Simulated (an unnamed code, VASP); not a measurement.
**Two plane-wave programs on Mg2Ge**

Contents of POSCAR:

```
Mg2Ge
1.0
   -0.0165521264      3.1831012372      3.1831012372
    3.1831012372     -0.0165521264      3.1831012372
    3.1665491107      3.1665491107      0.0000000000
Ge Mg
1 2
Direct
    0.0000000000      0.0000000000      0.0000000000
    0.2503410025      0.2503410025      0.2496589975
    0.7496589975      0.7496589975      0.7503410025
```

INCAR.step1

```
SYSTEM = Mg2Ge
  ALGO = Normal
  EDIFF = 1E-4
  ENCUT = 520
  GGA = PE
  ISMEAR = -1
  LASPH = .True.
  LCHARG = .False.
  LREAL = .False.
  LWAVE = .True.
  NBANDS = 16
  NELM = 100
  PREC = Accurate
  SIGMA = 0.02
```

Contents of INCAR.step2:

```
SYSTEM = Mg2Ge
  ALGO = Normal
  EDIFF = 1E-7
  ENCUT = 520
  ISIF = 2
  ISMEAR = -1
  ISTART = 1
  LASPH = .True.
  LCHARG = .False.
  LMIXTAU = .True.
  LREAL = .False.
  LWAVE = .False.
  METAGGA = R2SCAN
  NBANDS = 16
  NELM = 100
  PREC = Accurate
  SIGMA = 0.02
```

File KPOINTS:

```
k-points
0
Gamma
  8 8 8
  0 0 0
```

Input for the unnamed code:

```yaml
crystal:
  lattice:
    - [-0.0165521264, 3.1831012372, 3.1831012372]
    - [3.1831012372, -0.0165521264, 3.1831012372]
    - [3.1665491107, 3.1665491107, 0.0]
  atoms:
    - { symbol: Ge, position: [0.0, 0.0, 0.0] }
    - { symbol: Mg, position: [0.2503410025, 0.2503410025, 0.2496589975] }
    - { symbol: Mg, position: [0.7496589975, 0.7496589975, 0.7503410025] }
kpoints:
  mp_grid: { grid: [8, 8, 8] }
  band_path:
    path:
      - [0.0, 0.0, 0.0]
      - [0.5, 0.0, 0.5]
      - [0.625, 0.25, 0.625]
      - [0.375, 0.375, 0.75]
      - [0.5, 0.5, 0.5]
      - [0.5, 0.25, 0.75]
      - [0.5, 0.5, 0.0]
    npoints: 1
hamiltonian:
  xc: r2scan
scf:
  occupations: { method: fermi_dirac, width: 0.02 }
  n_extra_bands: 4
output:
  forces: true
  stress: true
  eigenvalues: true
```

Change from the starting cell: shear_xy strain -1.0%.

Alike in both runs: task single point; functional r2SCAN; k mesh 8 × 8 × 8; occupations fermi-dirac, width 0.02 eV; no spin polarisation.

|  | VASP | unnamed code |
| --- | --- | --- |
| version | VASP 6.6.1 | unnamed code |
| potentials or method | VASP PAW PBE potentials, release 64 (Ge_d, Mg) | plane waves, PAW |
| plane-wave cutoff (eV) | 520 | 500 |
| valence electrons in the cell | 18 | 34 |

```csv
,VASP,unnamed code,unnamed code less VASP
pressure (GPa),-0.3,0.0,+0.28
largest component of the traceless stress (GPa),0.50,0.50,+0.001
```

The two sets of potentials don't hold the same shells in valence.

Caveats: the PAW data sets were made with another functional, which shifts forces and pressure a little (VASP). A k mesh can miss the band edges.

Run times:

- unnamed code: 4.8 s of wall time on 4 threads (processor not recorded), started by `dft run input.yaml --threads 4 --pin off --max-ram 3686MiB --backend cpu --events-out ev --progress --plain --runs-dir out`.

Each run was timed once on a host shared with other jobs, which can slow it. A time includes anything else that the run computed. The unnamed code was a development build. These times show the scale of the cost.
